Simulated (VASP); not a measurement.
LiBr in VASP 6.6.1, single-point calculation

INCAR

```
NSW = 0
ISIF = 2
IBRION = -1
EDIFF = 1E-7
NELM = 67
LCHARG = .FALSE.
ISMEAR = -1
PREC = Accurate
SIGMA = 0.02
LASPH = .TRUE.
GGA = PE
NBANDS = 12
LREAL = Auto
LWAVE = .FALSE.
ENCUT = 520
```

KPOINTS

```
KPOINTS created by Atomic Simulation Environment
0
Gamma
8 8 8
0 0 0
```

POSCAR

```
Li Br
 1.0000000000000000
    -0.0684891261000000    2.7395650435999999    2.7395650435999999
     2.7395650435999999   -0.0684891261000000    2.7395650435999999
     2.7395650435999999    2.7395650435999999   -0.0684891261000000
 Li  Br
   1   1
Cartesian
  0.0000000000000000  0.0000000000000000  0.0000000000000000
  2.7053204805500002  2.7053204805500002  2.7053204805499997
```

The recommended PBE PAW datasets give the neutral cell 10 valence electrons.

Command

```
mpirun -np 1 vasp_std
```

Q: Predict the outcome of this run.

A: It converged. Results: gap between bands v and c on the k mesh 4.69 eV; least direct gap on the k mesh 4.69 eV; pressure -0.5 GPa. Band v is the last that the valence electrons fill when counted band by band, and c is the next.

OSZICAR

```
N       E                     dE             d eps       ncg     rms          rms(c)
DAV:   1     0.411246312412E+02    0.41125E+02   -0.37395E+03  1560   0.744E+02
DAV:   2    -0.403863070516E+01   -0.45163E+02   -0.42914E+02  1912   0.135E+02
DAV:   3    -0.660291414777E+01   -0.25643E+01   -0.25567E+01  2060   0.333E+01
DAV:   4    -0.666888087921E+01   -0.65967E-01   -0.65936E-01  2188   0.525E+00
DAV:   5    -0.666945888776E+01   -0.57801E-03   -0.57800E-03  2012   0.464E-01    0.192E+00
DAV:   6    -0.663416668931E+01    0.35292E-01   -0.68613E-02  1920   0.119E+00    0.117E+00
DAV:   7    -0.663623402315E+01   -0.20673E-02   -0.41556E-02  2216   0.103E+00    0.440E-01
DAV:   8    -0.663874330942E+01   -0.25093E-02   -0.45434E-03  1888   0.422E-01    0.644E-02
DAV:   9    -0.663874117460E+01    0.21348E-05   -0.12003E-04  1872   0.759E-02    0.278E-02
DAV:  10    -0.663877678164E+01   -0.35607E-04   -0.58169E-05  1860   0.481E-02    0.154E-02
DAV:  11    -0.663877834205E+01   -0.15604E-05   -0.62746E-06  2004   0.140E-02    0.357E-03
DAV:  12    -0.663877831982E+01    0.22234E-07   -0.31106E-07  1864   0.386E-03
   1 F= -.66387783E+01 E0= -.66387783E+01  d E =-.818962E-12
```

On sound settings PBE gives a gap of 4.69 eV on its mesh and a pressure of -0.5 GPa for the intended cell.

Cost: the VASP run behind this (2 atoms in its input) took 41 s on one MPI rank of Intel Xeon Platinum 8488C. The host was shared, so the time is rough.
